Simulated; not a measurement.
The elements of this relaxed trial crystal are hidden behind letters.

```
lattice vectors (Å)
   3.2524    0.0000    0.0000
  -1.6262    2.8167    0.0000
   0.0000    0.0000   14.3485
fractional positions
X 0.3333 0.6667 0.1424
X 0.0000 0.0000 0.3206
X 0.3333 0.6667 0.8576
X 0.0000 0.0000 0.6794
X 0.3333 0.6667 0.5000
Z 0.0000 0.0000 0.0000
```

The calculation used an electronic-structure code, DFT PBE, scalar-relativistic, plane waves, PAW. The final run on the 6-atom cell used 420 eV, a Γ-centred 12×12×2 mesh, 0.10 eV smearing and no spin polarisation.

| Item | Value |
| --- | --- |
| Space group | P-6m2 (No. 187) |
| Conventional cell | a = 3.252 Å, c = 14.348 Å |
| Volume per atom | 21.91 Å³ |
| Density | 6.21 g/cm³ |
| Formation energy | −0.29 eV/atom |
| Gap on the 12×12×2 mesh of the 6-atom cell | 0 eV (a metal) |

Energies are uncorrected and count from the elements' standard states at the same level.

Q: X is a d-block element of period 5 and Z is a p-block element of period 3. Which elements are they?

A: X = Zr, Z = Cl, so the formula is Zr5Cl. Density times volume gives a mean mass of 6.21 × 21.91/1.6605 = 81.9 u per atom, and this set has 81.9 u. Around Zr on a site of symmetry 3m lie 3 Cl at 2.78 Å and 9 Zr at 3.17–3.25 Å; Zr on a second site of symmetry 3m has 12 Zr at 3.17–3.25 Å; Cl has 6 Zr at 2.78 Å and 6 Cl at 3.25 Å; 1 more site not described. Other sets within the hints have nearly the same mass, so mass alone doesn't settle it; this one was computed.

A later test with randomly moved atoms came back to the same energy, though modes that don't fit the test's cell weren't probed.

Wall time of the runs with 6 atoms in the input, where recorded: PBE single point, 40 s; PBE cell relaxation (2 runs), 30 s to 2 min each. They ran on one thread of Intel Xeon at 2.5 GHz (Skylake/Cascade Lake). Launch command: `dft run input.yaml --threads 1 --pin off --max-ram 2560MiB --backend cpu --events-out ev --progress --plain --runs-dir out`. This isn't a like-for-like benchmark. The hosts were shared with other jobs. The program was a development build.
